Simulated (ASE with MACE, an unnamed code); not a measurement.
# Which site? W in place of Co in (10-12) twin boundary in hcp Co (54 atoms), part 3 of 4

Aim: make W in place of Co at several sites of (10-12) twin boundary in hcp Co (54 atoms), relax each, and compare their energies.

unnamed code; Kohn-Sham DFT, PBE, PAW (set soft_2), plane waves.

The cell: 54 Co. The cell is under 6 Å thick along two periodic directions.

So far. Step 3 (Relaxation): The relaxation converged after 3 steps, 0.0159 eV below its start, with a largest force component of 0.013 eV/Å. Step 5 (W on a site of Co, site Co16): The relaxation converged after 7 steps, 0.384 eV below its start, with a largest force component of 0.0087 eV/Å.

## 6. W on a site of Co, site Co36

The site has 12 bonded neighbours (Co12) at 2.48 Å on average, in the lower grain. 

input.yaml

```yaml
crystal:
  lattice:
    - [6.40635, 0.0, 0.0]
    - [-1.93561, 4.58844, 0.0]
    - [0.0, 0.0, 20.18893]
  atoms:
    [... atom lines 1 to 32 left out ...]
    - { symbol: Co, position: [0.0706, 0.5353, 0.19364], spin: 1.7 }
    - { symbol: Co, position: [0.65696, 0.82848, 0.21809], spin: 1.7 }
    - { symbol: Co, position: [0.33604, 0.91802, 0.26824], spin: 1.7 }
    - { symbol: W, position: [0.92261, 0.71131, 0.29043], spin: 1.7 }
    - { symbol: Co, position: [0.60324, 0.80162, 0.34179], spin: 1.7 }
    - { symbol: Co, position: [0.18894, 0.59447, 0.36419], spin: 1.7 }
    - { symbol: Co, position: [0.87859, 0.6893, 0.41156], spin: 1.7 }
    [... atom lines 40 to 54 left out ...]
magnetization:
  spin_polarized: true
kpoints:
  mp_grid: { grid: [3, 3, 1] }
hamiltonian:
  xc: pbe
scf:
  occupations: { method: fermi_dirac, width: 0.1 }
  lower_state_search: "off"
output:
  forces: true
  eigenvalues: true
relax:
  f_tol: 0.05
  max_steps: 90
```

Launch:

```bash
> dft run input.yaml --threads 6 --pin off --max-ram 102400MiB --backend cuda --events-out ev --progress --plain --runs-dir out
```

Numbers of over 12 decimals in the logs are rounded to 6 here.

The log of the run:

```text
[...]
GPU FFT provider: cuFFT
GPU libraries: cuBLAS 13.8.2, cuFFT 12.4.0, cuSOLVER 12.3.4
Crystal: 54 atoms, lattice volume = 593.457 Å³
Basis set: ecut = 420 eV, 11653 PW (Γ), exchange–correlation on 90×72×270 points (8 copies of the dense FFT grid, shifted against one another)
Bands: 605, of which v1, the nominal top of the filled ones, is band 458 counted from 1 (457 counted from 0)
Symmetry: 2 space group operations
[...]
k-points: 4 of 9 (time reversal used)
[...]
Starting moments: Σ|m| = 91.8 μB on 54 of 54 sites
[...]
GPU buffer pool allocated for 218700 grid points (all kernels)
[...]
SCF iter   1: F=—  HF=-282102.896971 eV  |F-HF|=—  |Δ(HF+E_count)|=         —  Δρ=2.60e-1 (↑1.63e-1 ↓2.60e-1)  dr2=9.80e3  dr2_m=3.98e1  M=60.725 μB ∫|m|=62.521 μB  β_m=0.30  ethr=3.10e-3  ⟨swp⟩=4.0  Hψ=14267  notcnv=0  defer=356
[...]
SCF iter   3: F=—  HF=-282079.836704 eV  |F-HF|=—  |Δ(HF+E_count)|=    1.09e2  Δρ=1.46e-1 (↑9.75e-2 ↓1.46e-1)  dr2=1.35e3  dr2_m=5.90e0  M=64.880 μB ∫|m|=67.396 μB  β_m=0.30  ethr=3.10e-3  ⟨swp⟩=3.0  Hψ=10587  notcnv=0  defer=630
[...]
SCF iter  13: F=—  HF=-282068.310421 eV  |F-HF|=—  |Δ(HF+E_count)|=   9.24e-2  Δρ=6.18e-3 (↑4.87e-3 ↓6.18e-3)  dr2=2.66e-1  dr2_m=1.48e-1  M=80.911 μB ∫|m|=89.095 μB  β_m=0.30  ethr=2.70e-5  ⟨swp⟩=1.0  Hψ=4205  notcnv=0  defer=635
[...]
SCF iter  15: F=—  HF=-282068.495889 eV  |F-HF|=—  |Δ(HF+E_count)|=   1.19e-1  Δρ=1.24e-2 (↑5.25e-3 ↓1.24e-2)  dr2=3.16e0  dr2_m=1.35e-1  M=81.335 μB ∫|m|=89.931 μB  β_m=0.17  ethr=1.59e-5  ⟨swp⟩=2.0  Hψ=8196  notcnv=0  defer=635  recentre
[...]
SCF iter  26: F=—  HF=-282068.405680 eV  |F-HF|=—  |Δ(HF+E_count)|=   1.32e-5  Δρ=1.06e-4 (↑4.94e-5 ↓1.06e-4)  dr2=1.66e-4  dr2_m=6.53e-6  M=81.945 μB ∫|m|=91.019 μB  β_m=0.21  ethr=2.82e-8  ⟨swp⟩=1.8  Hψ=5103  notcnv=0  defer=635
SCF iter  27: F=-282068.405670 eV  HF=-282068.405679 eV  |F-HF|=9.67e-6  |Δ(HF+E_count)|=   5.68e-7  Δρ=2.00e-5 (↑2.00e-5 ↓1.98e-5)  dr2=1.14e-5  dr2_m=7.64e-7  M=81.942 μB ∫|m|=91.016 μB  ethr=6.83e-9  ⟨swp⟩=8.5  Hψ=22249  notcnv=0
SCF 1 converged in 27 iterations: F = -282068.405670 eV  dr2 = 1.14e-5
[...]
relax step   1: F+E_penalty+E_count = -282068.40566960 eV  Δ(F+E_penalty+E_count) = +0.000e0 eV  max|allowed force component| = 6.016e-1 eV/Å  Δτ_max = 0.0000 Å  (27 SCF iters, dr2 threshold 6.25e-5 eV, accepted)
[...]
relax step   2: F+E_penalty+E_count = -282068.50075062 eV  Δ(F+E_penalty+E_count) = -9.508e-2 eV  max|allowed force component| = 3.045e-1 eV/Å  Δτ_max = 0.0252 Å  (12 SCF iters, dr2 threshold 2.26e-5 eV, accepted)
[...]
relax step   3: F+E_penalty+E_count = -282068.53973305 eV  Δ(F+E_penalty+E_count) = -3.898e-2 eV  max|allowed force component| = 4.530e-2 eV/Å  Δτ_max = 0.0262 Å  (16 SCF iters, dr2 threshold 5.80e-6 eV, accepted)
[...]
relax step   4: F+E_penalty+E_count = -282068.53973387 eV  Δ(F+E_penalty+E_count) = -8.244e-7 eV  max|allowed force component| = 4.529e-2 eV/Å  Δτ_max = 0.0000 Å  (8 SCF iters, accepted)
SCF converged after 8 iterations
Magnetization: 82.0580 μB (498.5290 up, 416.4710 down)
Absolute magnetization: 91.2110 μB (∫|ρ↑−ρ↓|, with the PAW one-centre terms)
[...]
Per-site moments (μB) at R_I (Å): [(1.638159, 1.009316), (1.711881, 0.928021), (1.783883, 0.994546), (1.659741, 1.003846), (1.587616, 0.989852), [...]
Free energy (F): -282068.539734 eV
[...]
Internal energy: -282066.900348 eV  (E = F + TS)
E sigma→0 (E₀):  -282067.720041 eV
Entropy (-TS):   -1.639386 eV (-30.359 meV/atom)
Fermi energy:    18.737918 eV
[...]
Σ components = -282068.539734   (vs F -282068.539734, Δ=0.00e0)
--- Forces (eV/Å), atoms counted from 1 ---
  atom   1  Co    -0.00717097    -0.00302503    -0.00714266
  atom   2  Co    -0.00771227     0.00131927    -0.00869169
  atom   3  Co     0.00268122     0.00638705    -0.00457898
  atom   4  Co    -0.01320241    -0.00556937    -0.00119720
[...]
atom  54  Co    -0.01566865    -0.00660973     0.00009378
  max |Σ_I F_I| component: 5.69e-6 eV/Å
--- Band table (eV; the first three rows and the last of 8) ---
[...]
--- Relaxed structure (4 steps of the walk, 4 accepted, 0 SCFs on fresh bases) ---
  F+E_penalty+E_count = -282068.53973387 eV   max|allowed force component| = 4.529e-2 eV/Å
  atoms:
    - { symbol: Co, position: [0.856180, 0.178090, 0.998328] }
    - { symbol: Co, position: [0.535038, 0.267838, 0.054145] }
    - { symbol: Co, position: [0.128540, 0.064742, 0.065849] }
    - { symbol: Co, position: [0.808345, 0.154172, 0.119964] }
[...]
- { symbol: Co, position: [0.435200, 0.967600, 0.561555] }
```

It took 26 s on 1 × NVIDIA H100 80GB HBM3 with 6 threads of AMD EPYC 7R13 (Zen 3), shared host; peak memory 1.7 GiB; 56 s of CPU time.

That memory is the host's; the program planned 16.9 GiB on the GPU.

The relaxation converged after 4 steps, 0.134 eV below its start, with a largest force component of 0.045 eV/Å.

## 7. W on a site of Co, site Co12

The site has 12 bonded neighbours (Co12) at 2.49 Å on average, in the lower grain. 

input.yaml, the sections that differ from step 6:

```yaml
crystal:
  lattice:
    - [6.40635, 0.0, 0.0]
    - [-1.93561, 4.58844, 0.0]
    - [0.0, 0.0, 20.18893]
  atoms:
    [... atom lines 1 to 8 left out ...]
    - { symbol: Co, position: [0.92261, 0.21131, 0.29043], spin: 1.7 }
    - { symbol: Co, position: [0.60324, 0.30162, 0.34179], spin: 1.7 }
    - { symbol: Co, position: [0.18894, 0.09447, 0.36419], spin: 1.7 }
    - { symbol: W, position: [0.87859, 0.1893, 0.41156], spin: 1.7 }
    - { symbol: Co, position: [0.43419, 0.4671, 0.43746], spin: 1.7 }
    - { symbol: Co, position: [0.12924, 0.06462, 0.49922], spin: 1.7 }
    - { symbol: Co, position: [0.7146, 0.3573, 0.49906], spin: 1.7 }
    [... atom lines 16 to 54 left out ...]
# magnetization, kpoints, hamiltonian, scf, output, relax: as in step 6
```

The log of the run:

```text
[...]
GPU FFT provider: cuFFT
GPU libraries: cuBLAS 13.8.2, cuFFT 12.4.0, cuSOLVER 12.3.4
Crystal: 54 atoms, lattice volume = 593.457 Å³
Basis set: ecut = 420 eV, 11653 PW (Γ), exchange–correlation on 90×72×270 points (8 copies of the dense FFT grid, shifted against one another)
Bands: 605, of which v1, the nominal top of the filled ones, is band 458 counted from 1 (457 counted from 0)
Symmetry: 2 space group operations
[...]
k-points: 4 of 9 (time reversal used)
[...]
Starting moments: Σ|m| = 91.8 μB on 54 of 54 sites
[...]
GPU buffer pool allocated for 218700 grid points (all kernels)
[...]
SCF iter   1: F=—  HF=-282102.421307 eV  |F-HF|=—  |Δ(HF+E_count)|=         —  Δρ=2.54e-1 (↑1.66e-1 ↓2.54e-1)  dr2=9.30e3  dr2_m=3.58e1  M=60.298 μB ∫|m|=62.221 μB  β_m=0.30  ethr=3.10e-3  ⟨swp⟩=4.0  Hψ=14272  notcnv=0  defer=361
[...]
SCF iter   3: F=—  HF=-282079.439688 eV  |F-HF|=—  |Δ(HF+E_count)|=    1.07e2  Δρ=1.44e-1 (↑9.75e-2 ↓1.44e-1)  dr2=1.25e3  dr2_m=5.54e0  M=64.751 μB ∫|m|=67.400 μB  β_m=0.30  ethr=3.10e-3  ⟨swp⟩=3.1  Hψ=10606  notcnv=0  defer=630
[...]
SCF iter  16: F=—  HF=-282068.355178 eV  |F-HF|=—  |Δ(HF+E_count)|=   2.36e-2  Δρ=3.16e-3 (↑2.32e-3 ↓3.16e-3)  dr2=1.22e-1  dr2_m=3.29e-2  M=81.392 μB ∫|m|=90.021 μB  β_m=0.30  ethr=2.75e-5  ⟨swp⟩=1.0  Hψ=4379  notcnv=0  defer=638
[...]
SCF iter  18: F=—  HF=-282068.412863 eV  |F-HF|=—  |Δ(HF+E_count)|=   2.89e-2  Δρ=7.18e-3 (↑3.01e-3 ↓7.18e-3)  dr2=6.94e-1  dr2_m=4.86e-2  M=81.591 μB ∫|m|=90.364 μB  β_m=0.09  ethr=1.24e-5  ⟨swp⟩=2.0  Hψ=7310  notcnv=0  defer=638  recentre
[...]
SCF iter  28: F=—  HF=-282068.330769 eV  |F-HF|=—  |Δ(HF+E_count)|=   4.79e-5  Δρ=6.54e-5 (↑2.81e-5 ↓6.54e-5)  dr2=8.40e-5  dr2_m=3.44e-6  M=81.858 μB ∫|m|=90.903 μB  β_m=0.31  ethr=6.51e-9  ⟨swp⟩=2.0  Hψ=7865  notcnv=0
SCF iter  29: F=-282068.330764 eV  HF=-282068.330768 eV  |F-HF|=3.54e-6  |Δ(HF+E_count)|=   1.10e-6  Δρ=2.17e-5 (↑9.37e-6 ↓2.17e-5)  dr2=4.41e-6  dr2_m=6.80e-7  M=81.859 μB ∫|m|=90.904 μB  ethr=6.51e-9  ⟨swp⟩=3.0  Hψ=11582  notcnv=0
SCF 1 converged in 29 iterations: F = -282068.330764 eV  dr2 = 4.41e-6
[...]
relax step   1: F+E_penalty+E_count = -282068.33076397 eV  Δ(F+E_penalty+E_count) = +0.000e0 eV  max|allowed force component| = 6.984e-1 eV/Å  Δτ_max = 0.0000 Å  (29 SCF iters, dr2 threshold 6.25e-5 eV, accepted)
[...]
relax step   2: F+E_penalty+E_count = -282068.44313494 eV  Δ(F+E_penalty+E_count) = -1.124e-1 eV  max|allowed force component| = 3.746e-1 eV/Å  Δτ_max = 0.0295 Å  (12 SCF iters, dr2 threshold 3.05e-5 eV, accepted)
[...]
relax step   3: F+E_penalty+E_count = -282068.48916585 eV  Δ(F+E_penalty+E_count) = -4.603e-2 eV  max|allowed force component| = 1.316e-1 eV/Å  Δτ_max = 0.0381 Å  (16 SCF iters, dr2 threshold 8.77e-6 eV, accepted)
[...]
relax step   4: F+E_penalty+E_count = -282068.49256872 eV  Δ(F+E_penalty+E_count) = -3.403e-3 eV  max|allowed force component| = 4.522e-2 eV/Å  Δτ_max = 0.0133 Å  (22 SCF iters, accepted)
SCF converged after 22 iterations
Magnetization: 81.9627 μB (498.4814 up, 416.5186 down)
Absolute magnetization: 91.0993 μB (∫|ρ↑−ρ↓|, with the PAW one-centre terms)
[...]
Per-site moments (μB) at R_I (Å): [(1.653143, 1.009048), (1.714407, 0.927270), (1.773319, 0.994478), (1.698897, 1.008300), (1.645502, 0.993890), (1.686758, [...]
Free energy (F): -282068.492569 eV
[...]
Internal energy: -282066.861473 eV  (E = F + TS)
E sigma→0 (E₀):  -282067.677021 eV
Entropy (-TS):   -1.631096 eV (-30.205 meV/atom)
Fermi energy:    18.737348 eV
[...]
Σ components = -282068.492569   (vs F -282068.492569, Δ=0.00e0)
--- Forces (eV/Å), atoms counted from 1 ---
  atom   1  Co     0.00064557     0.00027233    -0.00166144
  atom   2  Co    -0.00252948    -0.00251767    -0.00687042
  atom   3  Co    -0.00369350    -0.00323167     0.00108119
  atom   4  Co     0.00548055     0.00231194    -0.00061105
[...]
atom  54  Co     0.01285010     0.00542075     0.00277456
  max |Σ_I F_I| component: 2.68e-6 eV/Å
--- Band table (eV; the first three rows and the last of 8) ---
[...]
--- Relaxed structure (4 steps of the walk, 4 accepted, 0 SCFs on fresh bases) ---
  F+E_penalty+E_count = -282068.49256872 eV   max|allowed force component| = 4.522e-2 eV/Å
  atoms:
    - { symbol: Co, position: [0.857016, 0.178508, 0.998844] }
    - { symbol: Co, position: [0.533889, 0.267053, 0.054058] }
    - { symbol: Co, position: [0.127752, 0.063668, 0.066712] }
    - { symbol: Co, position: [0.808553, 0.154276, 0.120423] }
[...]
- { symbol: Co, position: [0.434575, 0.967288, 0.561758] }
```

Elapsed: 29 s, on 1 × NVIDIA H100 80GB HBM3 with 6 threads; peak memory 1.7 GiB.

That memory is the host's; the program planned 16.9 GiB on the GPU.

The relaxation converged after 4 steps, 0.162 eV below its start, with a largest force component of 0.045 eV/Å.

Local excerpt of 13 atoms (numbers count through the whole input) about the W atom, after relaxation; x, y, z are measured from there.

```
atom      x      y      z  distance (Å)  bonds  moment (μB)
 W12   0.00   0.00   0.00          0.00     12        -0.37
Co42  -0.42  -1.55   1.84          2.44     11         1.29
Co15  -1.40   0.78   1.84          2.44     11         1.29
Co11   2.20  -0.45  -0.98          2.45     12         1.30
Co38   1.22   1.89  -0.98          2.45     12         1.30
Co39   0.93  -2.31   0.01          2.49     12         1.19
Co39  -1.00   2.28   0.01          2.49     12         1.19
 Co9   0.22   0.09  -2.50          2.51     12         1.37
Co37  -1.04  -1.81  -1.45          2.54     12         1.42
Co10  -2.02   0.52  -1.45          2.54     12         1.42
Co14   1.86  -0.58   1.81          2.66     13         1.59
Co41   0.88   1.74   1.81          2.66     13         1.59
Co40  -2.42  -1.02   0.54          2.69     12         1.53
```

The column of bonds counts only the pairs Co-Co within 3.02 Å, Co-W within 3.02 Å; other neighbours, such as metal atoms beside each other in a compound, aren't counted, and periodic images can show an atom twice.

The largest move is 0.07 Å, by Co15.

## 8. W on a site of Co, site Co44

The site has 11 bonded neighbours (Co11) at 2.52 Å on average, in the upper grain. 

Input and log are left out; they have the form of those shown for this kind of step.

Wall time 41 s (1 × NVIDIA H100 80GB HBM3 with 6 threads of AMD EPYC 7R13 (Zen 3), shared host); peak memory 1.7 GiB.

That memory is the host's; the program planned 16.9 GiB on the GPU.

The relaxation converged after 6 steps, 0.260 eV below its start, with a largest force component of 0.034 eV/Å.

The surroundings of the W atom, after relaxation, nearest first, numbered as they follow in the input and with coordinates relative to it.

```
atom      x      y      z  distance (Å)  bonds  moment (μB)
 W44   0.00   0.00   0.00          0.00     12        -0.34
Co43   2.18   0.92  -0.14          2.37     10         1.04
 Co1  -1.23  -1.89   1.11          2.52     12         1.33
Co28  -2.22   0.44   1.11          2.52     12         1.33
Co17   0.73  -2.39  -0.37          2.53     11         1.19
Co17  -1.21   2.19  -0.37          2.53     11         1.19
Co30  -0.30  -0.13   2.57          2.59     11         1.51
Co46   0.74   1.68  -1.92          2.66     12         1.47
Co19   1.72  -0.64  -1.92          2.66     12         1.47
Co18  -1.41  -1.90  -1.40          2.76     12         1.53
Co45  -2.35   0.32  -1.40          2.76     12         1.53
Co47  -0.47  -0.20  -2.86          2.91     12         1.64
Co29   1.87   0.79   2.12          2.93     11         1.72
```

The column of bonds counts only the pairs Co-Co within 3.08 Å, Co-W within 3.08 Å; other neighbours, such as metal atoms beside each other in a compound, aren't counted, and periodic images can show an atom twice.

The largest move is 0.36 Å, by W44.

## 9. W on a site of Co, site Co10

The site has 12 bonded neighbours (Co12) at 2.49 Å on average, in the lower grain. 

input.yaml, the sections that differ from step 7:

```yaml
crystal:
  lattice:
    - [6.40635, 0.0, 0.0]
    - [-1.93561, 4.58844, 0.0]
    - [0.0, 0.0, 20.18893]
  atoms:
    [... atom lines 1 to 6 left out ...]
    - { symbol: Co, position: [0.65696, 0.32848, 0.21809], spin: 1.7 }
    - { symbol: Co, position: [0.33604, 0.41802, 0.26824], spin: 1.7 }
    - { symbol: Co, position: [0.92261, 0.21131, 0.29043], spin: 1.7 }
    - { symbol: W, position: [0.60324, 0.30162, 0.34179], spin: 1.7 }
    - { symbol: Co, position: [0.18894, 0.09447, 0.36419], spin: 1.7 }
    - { symbol: Co, position: [0.87859, 0.1893, 0.41156], spin: 1.7 }
    - { symbol: Co, position: [0.43419, 0.4671, 0.43746], spin: 1.7 }
    [... atom lines 14 to 54 left out ...]
# magnetization, kpoints, hamiltonian, scf, output, relax: as in step 7
```

The log of the run:

```text
[...]
GPU FFT provider: cuFFT
GPU libraries: cuBLAS 13.8.2, cuFFT 12.4.0, cuSOLVER 12.3.4
Crystal: 54 atoms, lattice volume = 593.457 Å³
Basis set: ecut = 420 eV, 11653 PW (Γ), exchange–correlation on 90×72×270 points (8 copies of the dense FFT grid, shifted against one another)
Bands: 605, of which v1, the nominal top of the filled ones, is band 458 counted from 1 (457 counted from 0)
Symmetry: 2 space group operations
[...]
k-points: 4 of 9 (time reversal used)
[...]
Starting moments: Σ|m| = 91.8 μB on 54 of 54 sites
[...]
GPU buffer pool allocated for 218700 grid points (all kernels)
[...]
SCF iter   1: F=—  HF=-282102.927053 eV  |F-HF|=—  |Δ(HF+E_count)|=         —  Δρ=2.56e-1 (↑1.63e-1 ↓2.56e-1)  dr2=9.46e3  dr2_m=3.80e1  M=60.884 μB ∫|m|=62.716 μB  β_m=0.30  ethr=3.10e-3  ⟨swp⟩=4.0  Hψ=14280  notcnv=0  defer=349
[...]
SCF iter   3: F=—  HF=-282079.854169 eV  |F-HF|=—  |Δ(HF+E_count)|=    1.06e2  Δρ=1.43e-1 (↑9.63e-2 ↓1.43e-1)  dr2=1.35e3  dr2_m=6.01e0  M=64.786 μB ∫|m|=67.369 μB  β_m=0.30  ethr=3.10e-3  ⟨swp⟩=3.0  Hψ=10575  notcnv=0  defer=633
[...]
SCF iter  17: F=—  HF=-282068.488029 eV  |F-HF|=—  |Δ(HF+E_count)|=   4.17e-2  Δρ=2.09e-3 (↑1.72e-3 ↓2.09e-3)  dr2=3.86e-2  dr2_m=1.82e-2  M=81.508 μB ∫|m|=90.245 μB  β_m=0.30  ethr=3.29e-6  ⟨swp⟩=1.0  Hψ=4621  notcnv=0  defer=637
[...]
SCF iter  19: F=—  HF=-282068.515523 eV  |F-HF|=—  |Δ(HF+E_count)|=   1.83e-2  Δρ=5.31e-3 (↑2.21e-3 ↓5.31e-3)  dr2=4.77e-1  dr2_m=2.60e-2  M=81.722 μB ∫|m|=90.609 μB  β_m=0.23  ethr=1.43e-6  ⟨swp⟩=2.0  Hψ=7970  notcnv=0  defer=637  recentre
[...]
SCF iter  28: F=—  HF=-282068.510127 eV  |F-HF|=—  |Δ(HF+E_count)|=   2.55e-5  Δρ=1.93e-4 (↑7.23e-5 ↓1.93e-4)  dr2=3.71e-4  dr2_m=2.50e-5  M=81.895 μB ∫|m|=90.960 μB  β_m=0.23  ethr=1.22e-7  ⟨swp⟩=1.6  Hψ=4480  notcnv=0  defer=637
SCF iter  29: F=-282068.510098 eV  HF=-282068.510116 eV  |F-HF|=1.74e-5  |Δ(HF+E_count)|=   1.17e-5  Δρ=4.56e-5 (↑2.33e-5 ↓4.56e-5)  dr2=2.01e-5  dr2_m=1.81e-6  M=81.896 μB ∫|m|=90.962 μB  ethr=6.83e-9  ⟨swp⟩=8.5  Hψ=20749  notcnv=0
SCF 1 converged in 29 iterations: F = -282068.510098 eV  dr2 = 2.01e-5
[...]
relax step   1: F+E_penalty+E_count = -282068.51009837 eV  Δ(F+E_penalty+E_count) = +0.000e0 eV  max|allowed force component| = 5.218e-1 eV/Å  Δτ_max = 0.0000 Å  (29 SCF iters, dr2 threshold 6.25e-5 eV, accepted)
[...]
relax step   2: F+E_penalty+E_count = -282068.59225936 eV  Δ(F+E_penalty+E_count) = -8.216e-2 eV  max|allowed force component| = 2.867e-1 eV/Å  Δτ_max = 0.0230 Å  (12 SCF iters, dr2 threshold 1.70e-5 eV, accepted)
[...]
relax step   3: F+E_penalty+E_count = -282068.62948425 eV  Δ(F+E_penalty+E_count) = -3.722e-2 eV  max|allowed force component| = 5.011e-2 eV/Å  Δτ_max = 0.0292 Å  (16 SCF iters, dr2 threshold 5.14e-6 eV, accepted)
[...]
relax step   4: F+E_penalty+E_count = -282068.63137702 eV  Δ(F+E_penalty+E_count) = -1.893e-3 eV  max|allowed force component| = 2.279e-2 eV/Å  Δτ_max = 0.0074 Å  (17 SCF iters, accepted)
SCF converged after 17 iterations
Magnetization: 82.0105 μB (498.5053 up, 416.4947 down)
Absolute magnetization: 91.1498 μB (∫|ρ↑−ρ↓|, with the PAW one-centre terms)
[...]
Per-site moments (μB) at R_I (Å): [(1.656547, 1.009969), (1.717407, 0.928536), (1.774472, 0.994487), (1.682360, 1.005593), (1.625407, 0.991636), [...]
Free energy (F): -282068.631377 eV
[...]
Internal energy: -282067.003813 eV  (E = F + TS)
E sigma→0 (E₀):  -282067.817595 eV
Entropy (-TS):   -1.627564 eV (-30.140 meV/atom)
Fermi energy:    18.737853 eV
[...]
Σ components = -282068.631377   (vs F -282068.631377, Δ=0.00e0)
--- Forces (eV/Å), atoms counted from 1 ---
  atom   1  Co     0.00039992    -0.00088329     0.00126105
  atom   2  Co     0.00127303     0.00053702     0.00264178
  atom   3  Co     0.00736122     0.00310529    -0.00204264
  atom   4  Co    -0.00119774    -0.00173111    -0.00012556
[...]
atom  54  Co     0.00960943     0.00449157     0.00506446
  max |Σ_I F_I| component: 8.06e-5 eV/Å
--- Band table (eV; the first three rows and the last of 8) ---
[...]
--- Relaxed structure (4 steps of the walk, 4 accepted, 0 SCFs on fresh bases) ---
  F+E_penalty+E_count = -282068.63137702 eV   max|allowed force component| = 2.279e-2 eV/Å
  atoms:
    - { symbol: Co, position: [0.856583, 0.178089, 0.998609] }
    - { symbol: Co, position: [0.535838, 0.267919, 0.054423] }
    - { symbol: Co, position: [0.129471, 0.064736, 0.066439] }
    - { symbol: Co, position: [0.810067, 0.153792, 0.120084] }
[...]
- { symbol: Co, position: [0.435871, 0.967757, 0.562118] }
```

The job ended after 26 s (1 × NVIDIA H100 80GB HBM3 with 6 threads; peak memory 1.7 GiB).

That memory is the host's; the program planned 16.9 GiB on the GPU.

The relaxation converged after 4 steps, 0.121 eV below its start, with a largest force component of 0.023 eV/Å.

The surroundings of the W atom, after relaxation, nearest first, numbered as they follow in the input and with coordinates relative to it.

```
atom      x      y      z  distance (Å)  bonds  moment (μB)
 W10   0.00   0.00   0.00          0.00     12        -0.38
Co37  -0.97   2.29   0.01          2.49     12         1.19
Co37   0.96  -2.30   0.01          2.49     12         1.19
Co11  -2.27  -0.96   0.45          2.50     12         1.34
Co36   1.26   1.91  -1.05          2.52     12         1.36
 Co9   2.25  -0.43  -1.05          2.52     12         1.36
Co39   1.04   1.80   1.44          2.53     12         1.42
Co12   2.01  -0.51   1.44          2.53     12         1.42
 Co8  -1.97   0.54  -1.52          2.55     12         1.41
Co35  -0.98  -1.79  -1.52          2.55     12         1.41
 Co7   0.28   0.12  -2.54          2.56     12         1.42
Co13  -1.44   0.77   1.98          2.56     12         1.45
Co40  -0.46  -1.57   1.98          2.56     12         1.45
```

The column of bonds counts only the pairs Co-Co within 3.02 Å, Co-W within 3.02 Å; other neighbours, such as metal atoms beside each other in a compound, aren't counted, and periodic images can show an atom twice.

The largest move is 0.06 Å, by Co39.

[end of part 3 of 4]

[Logs are printed without paths, hosts, clocks, repeated set-up lines and the standing remarks that a program may print on its own settings, such as how far it seeks lower states.]

[Hosts, paths, dates, database ids (printed as entryN), source tags and the programs' standing remarks are cut or masked in the printed files.]
